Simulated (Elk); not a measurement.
**Eigenvalues along a path: Tl (bcc type)**

```
CELL_PARAMETERS angstrom
-1.98932 1.98932 1.98932
1.98932 -1.98932 1.98932
1.98932 1.98932 -1.98932
ATOMIC_POSITIONS crystal
Tl 0.00000 0.00000 0.00000
```

This is a prototype cell at a chosen volume, and whether it is the ground state is a separate question.

Computed with Elk 11.2.3 (with local patches); functional PBE, with spin–orbit coupling. Settings: a Γ-centred 14×14×14 k mesh, Fermi–Dirac smearing of 0.082 eV, R·Kmax = 7.5, lmax = 8, sphere radii Tl 2.60 bohr, no spin polarisation. Methods: all-electron APW+lo with Dirac cores.

Elk adds spin–orbit coupling in a second variation, which leaves splittings of heavy p states low (gaps of thallium halides came out 0.2 eV above those of Dirac's equation). Elk's basis wasn't converged run by run.

Path points, in fractions of the reciprocal vectors: Γ (0.000, 0.000, 0.000), H (0.500, -0.500, 0.500), N (0.000, 0.000, 0.500), P (0.250, 0.250, 0.250). The distance column jumps between branches of the path. Levels in eV from the Fermi level; bands 7 to 24, counted from the lowest band of the run. The gap is zero.

```
# k(1/Å) point b7 b8 b9 b10 b11 b12 b13 b14 b15 b16 b17 b18 b19 b20 b21 b22 b23 b24
0.000 Γ -12.75 -12.75 -12.75 -12.75 -10.73 -10.73 -10.50 -10.50 -10.50 -10.50 -9.42 -9.42 8.19 8.19 10.84 10.84 10.85 10.85
0.158 - -12.75 -12.75 -12.75 -12.75 -10.73 -10.73 -10.51 -10.51 -10.50 -10.50 -9.31 -9.31 7.76 7.76 9.94 9.94 10.35 10.35
0.316 - -12.74 -12.74 -12.74 -12.74 -10.70 -10.70 -10.52 -10.52 -10.49 -10.49 -9.00 -9.00 6.67 6.67 8.44 8.44 9.14 9.14
0.474 - -12.73 -12.73 -12.71 -12.71 -10.65 -10.65 -10.53 -10.53 -10.49 -10.49 -8.47 -8.47 5.36 5.36 6.95 6.95 7.75 7.75
0.632 - -12.71 -12.71 -12.69 -12.69 -10.60 -10.60 -10.54 -10.54 -10.50 -10.50 -7.74 -7.74 4.12 4.12 5.58 5.58 6.39 6.39
0.790 - -12.70 -12.70 -12.68 -12.68 -10.58 -10.58 -10.51 -10.51 -10.50 -10.50 -6.82 -6.82 3.06 3.06 4.36 4.36 5.15 5.15
0.948 - -12.68 -12.68 -12.66 -12.66 -10.58 -10.58 -10.54 -10.54 -10.41 -10.41 -5.75 -5.75 2.21 2.21 3.34 3.34 4.06 4.06
1.105 - -12.69 -12.69 -12.66 -12.66 -10.59 -10.59 -10.56 -10.56 -10.33 -10.33 -4.58 -4.58 1.55 1.55 2.57 2.57 3.17 3.17
1.263 - -12.68 -12.68 -12.67 -12.67 -10.58 -10.58 -10.57 -10.57 -10.24 -10.24 -3.42 -3.42 1.05 1.05 2.10 2.10 2.50 2.50
1.421 - -12.68 -12.68 -12.67 -12.67 -10.57 -10.57 -10.57 -10.57 -10.19 -10.19 -2.49 -2.49 0.71 0.71 1.94 1.94 2.09 2.09
1.579 H -12.68 -12.68 -12.68 -12.68 -10.57 -10.57 -10.57 -10.57 -10.17 -10.17 -2.12 -2.12 0.59 0.59 1.95 1.95 1.95 1.95
1.739 - -12.68 -12.68 -12.68 -12.68 -10.58 -10.58 -10.56 -10.56 -10.19 -10.19 -2.47 -2.47 0.62 0.62 1.83 1.83 2.25 2.25
1.898 - -12.68 -12.68 -12.66 -12.66 -10.61 -10.61 -10.53 -10.53 -10.24 -10.24 -3.16 -3.16 0.21 0.21 2.01 2.01 3.03 3.03
2.058 - -12.68 -12.68 -12.65 -12.65 -10.64 -10.64 -10.50 -10.50 -10.30 -10.30 -3.84 -3.84 -0.54 -0.54 2.60 2.60 3.94 3.94
2.217 - -12.70 -12.70 -12.65 -12.65 -10.67 -10.67 -10.49 -10.49 -10.33 -10.33 -4.38 -4.38 -1.27 -1.27 3.38 3.38 4.81 4.81
2.377 - -12.72 -12.72 -12.66 -12.66 -10.68 -10.68 -10.53 -10.53 -10.32 -10.32 -4.77 -4.77 -1.85 -1.85 4.24 4.24 5.70 5.70
2.536 - -12.74 -12.74 -12.66 -12.66 -10.68 -10.68 -10.56 -10.56 -10.28 -10.28 -4.99 -4.99 -2.23 -2.23 4.99 4.99 6.58 6.58
2.696 N -12.74 -12.74 -12.67 -12.67 -10.68 -10.68 -10.57 -10.57 -10.27 -10.27 -5.07 -5.07 -2.36 -2.36 5.31 5.31 7.10 7.10
2.855 - -12.75 -12.75 -12.67 -12.67 -10.67 -10.67 -10.58 -10.58 -10.28 -10.28 -5.69 -5.69 -1.53 -1.53 5.47 5.47 7.22 7.22
3.015 - -12.74 -12.74 -12.67 -12.67 -10.65 -10.65 -10.59 -10.59 -10.32 -10.32 -6.73 -6.73 0.12 0.12 5.91 5.91 7.56 7.56
3.174 - -12.74 -12.74 -12.69 -12.69 -10.65 -10.65 -10.59 -10.59 -10.38 -10.38 -7.68 -7.68 2.06 2.06 6.58 6.58 8.11 8.11
3.334 - -12.74 -12.74 -12.70 -12.70 -10.67 -10.67 -10.56 -10.56 -10.43 -10.43 -8.44 -8.44 4.15 4.15 7.44 7.44 8.85 8.85
3.494 - -12.75 -12.75 -12.73 -12.73 -10.70 -10.70 -10.53 -10.53 -10.47 -10.47 -8.99 -8.99 6.21 6.21 8.49 8.49 9.71 9.71
3.653 - -12.75 -12.75 -12.75 -12.75 -10.73 -10.73 -10.51 -10.51 -10.49 -10.49 -9.31 -9.31 7.71 7.71 9.85 9.85 10.50 10.50
3.813 Γ -12.75 -12.75 -12.75 -12.75 -10.73 -10.73 -10.50 -10.50 -10.50 -10.50 -9.42 -9.42 8.19 8.19 10.84 10.84 10.85 10.85
3.974 - -12.75 -12.75 -12.75 -12.75 -10.73 -10.73 -10.51 -10.51 -10.49 -10.49 -9.31 -9.31 7.70 7.70 9.85 9.85 10.40 10.40
4.134 - -12.75 -12.75 -12.73 -12.73 -10.71 -10.71 -10.53 -10.53 -10.47 -10.47 -8.98 -8.98 6.25 6.25 8.32 8.32 9.05 9.05
4.295 - -12.74 -12.74 -12.70 -12.70 -10.68 -10.68 -10.55 -10.55 -10.44 -10.44 -8.42 -8.42 4.42 4.42 6.80 6.80 7.50 7.50
4.456 - -12.73 -12.73 -12.68 -12.68 -10.65 -10.65 -10.57 -10.57 -10.40 -10.40 -7.65 -7.65 2.67 2.67 5.35 5.35 6.02 6.02
4.617 - -12.73 -12.73 -12.68 -12.68 -10.64 -10.64 -10.58 -10.58 -10.38 -10.38 -6.70 -6.70 1.17 1.17 4.04 4.04 4.65 4.65
4.778 - -12.72 -12.72 -12.67 -12.67 -10.63 -10.63 -10.57 -10.57 -10.38 -10.38 -5.67 -5.67 0.09 0.09 2.85 2.85 3.43 3.43
4.939 - -12.70 -12.70 -12.66 -12.66 -10.63 -10.63 -10.53 -10.53 -10.39 -10.39 -4.80 -4.80 -0.36 -0.36 1.84 1.84 2.38 2.38
5.100 - -12.68 -12.68 -12.66 -12.66 -10.63 -10.63 -10.48 -10.48 -10.43 -10.43 -4.40 -4.40 0.03 0.03 1.09 1.09 1.50 1.50
5.180 P -12.67 -12.67 -12.67 -12.67 -10.63 -10.63 -10.45 -10.45 -10.45 -10.45 -4.36 -4.36 0.22 0.22 1.13 1.13 1.13 1.13
5.261 - -12.68 -12.68 -12.66 -12.66 -10.63 -10.63 -10.48 -10.48 -10.42 -10.42 -4.38 -4.38 0.09 0.09 0.81 0.81 1.70 1.70
5.422 - -12.70 -12.70 -12.65 -12.65 -10.62 -10.62 -10.52 -10.52 -10.38 -10.38 -4.45 -4.45 -0.29 -0.29 0.35 0.35 3.41 3.41
5.583 - -12.71 -12.71 -12.64 -12.64 -10.63 -10.63 -10.52 -10.52 -10.37 -10.37 -4.45 -4.45 -0.52 -0.52 0.11 0.11 5.37 5.37
5.743 - -12.71 -12.71 -12.64 -12.64 -10.67 -10.67 -10.47 -10.47 -10.39 -10.39 -4.33 -4.33 -0.53 -0.53 0.11 0.11 7.14 7.14
5.904 - -12.70 -12.70 -12.65 -12.65 -10.68 -10.68 -10.43 -10.43 -10.39 -10.39 -4.07 -4.07 -0.35 -0.35 0.32 0.32 7.06 7.06
6.065 - -12.69 -12.69 -12.65 -12.65 -10.66 -10.66 -10.47 -10.47 -10.31 -10.31 -3.66 -3.66 -0.02 -0.02 0.72 0.72 5.36 5.36
6.226 - -12.68 -12.68 -12.67 -12.67 -10.62 -10.62 -10.53 -10.53 -10.25 -10.25 -3.09 -3.09 0.36 0.36 1.23 1.23 3.63 3.63
6.387 - -12.68 -12.68 -12.68 -12.68 -10.58 -10.58 -10.56 -10.56 -10.19 -10.19 -2.46 -2.46 0.62 0.62 1.72 1.72 2.36 2.36
6.548 H -12.68 -12.68 -12.68 -12.68 -10.57 -10.57 -10.57 -10.57 -10.17 -10.17 -2.12 -2.12 0.59 0.59 1.95 1.95 1.95 1.95
7.916 P -12.67 -12.67 -12.67 -12.67 -10.63 -10.63 -10.45 -10.45 -10.45 -10.45 -4.36 -4.36 0.22 0.22 1.13 1.13 1.13 1.13
7.995 - -12.68 -12.68 -12.66 -12.66 -10.63 -10.63 -10.48 -10.48 -10.43 -10.43 -4.39 -4.39 0.04 0.04 0.98 0.98 1.58 1.58
8.152 - -12.70 -12.70 -12.66 -12.66 -10.62 -10.62 -10.53 -10.53 -10.38 -10.38 -4.56 -4.56 -0.77 -0.77 1.51 1.51 2.81 2.81
8.310 - -12.72 -12.72 -12.66 -12.66 -10.63 -10.63 -10.57 -10.57 -10.34 -10.34 -4.78 -4.78 -1.51 -1.51 2.58 2.58 4.20 4.20
8.468 - -12.73 -12.73 -12.66 -12.66 -10.65 -10.65 -10.57 -10.57 -10.29 -10.29 -4.96 -4.96 -2.04 -2.04 3.91 3.91 5.64 5.64
8.626 - -12.74 -12.74 -12.67 -12.67 -10.68 -10.68 -10.57 -10.57 -10.27 -10.27 -5.06 -5.06 -2.32 -2.32 5.10 5.10 6.87 6.87
8.705 N -12.74 -12.74 -12.67 -12.67 -10.68 -10.68 -10.57 -10.57 -10.27 -10.27 -5.07 -5.07 -2.36 -2.36 5.31 5.31 7.10 7.10
```

Cost: the Elk run behind this took 2 min of wall time on one thread of Intel Xeon 6975P-C (Granite Rapids). Command: `OMP_NUM_THREADS=1 elk`. The host was shared with other jobs.
